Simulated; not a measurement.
A relaxed cell of Rb3Sr2P3 is given with its symmetry left out. The cell was found from a structure generator's guess, not taken from experiment.

The calculation used DFT PBE, scalar-relativistic, plane waves, PAW. Cutoff 420 eV, Γ-centred mesh, Gaussian smearing, no spin polarisation.

```
Rb Sr P
1.0
     5.53251    0.00000    0.00000
     0.00000    5.53251    0.00000
     0.00000    0.00000    8.80637
Rb Sr P
3 2 3
Direct
  0.00000 0.50000 0.75639
  0.50000 0.00000 0.24361
  0.50000 0.50000 0.00000
  0.50000 0.00000 0.64225
  0.00000 0.50000 0.35775
  0.00000 0.00000 0.50000
  0.00000 0.00000 0.00000
  0.50000 0.50000 0.50000
```

Formation energies are uncorrected and refer to the elements' standard structures at the same level. The references include black phosphorus.

Task: Find its symmetry and describe it.

Result: P-4m2 (No. 115). Conventional cell: a = 5.533 Å, c = 8.806 Å. Around Rb on a site of symmetry 2mm lie 2 Rb at 3.50 Å, 6 P at 3.50–3.57 Å, 1 Sr at 3.51 Å and 4 Sr at 4.04 Å; Rb on a site of symmetry -4m2 is surrounded by 4 Rb at 3.50 Å, 4 P at 3.91 Å, 4 Sr at 4.19 Å and 2 P at 4.40 Å; Sr is surrounded by 4 P at 3.04 Å, 1 Rb at 3.51 Å, 6 Rb at 4.04–4.19 Å and 2 P at 4.19 Å; P on its first site is surrounded by 4 Sr at 3.04 Å, 4 Rb at 3.57 Å, 4 P at 3.91 Å and 2 P at 4.40 Å; 2 more sites not described.

Task: How far does it lie from the elements in energy?

Result: −0.30 eV/atom.

Task: Is it a metal?

Result: Yes, bands cross the Fermi level on the 6×6×4 mesh.

Task: From what recipe could a structure generator have reached it?

Result: One such recipe: species swapped into a database cell of Nb2Al3Ga3 (P-4m2, No. 115). Other recipes can lead to the same cell.

The last run used a 6×6×4 mesh (in the run's order of axes) for its 8-atom cell and Gaussian smearing of 0.10 eV. The reference form of P is held partly by dispersion forces, which this level lacks. A structure relaxed within its symmetry needn't be a true minimum. Another cell of the same search, in Cm, lies 224 meV/atom lower, so this cell isn't the stable form at this level.

Time and hardware: 3 of the runs behind this (PBE cell relaxation; inputs of 8 atoms) took 75 s to 2.2 min of wall time each, on 1 to 4 threads of Arm Neoverse V1. Launch command of the longest: `dft run input.yaml --threads 1 --pin off --max-ram 2560MiB --backend cpu --events-out ev --progress --plain --runs-dir out`. The hosts were shared with other jobs. The program was a development build.
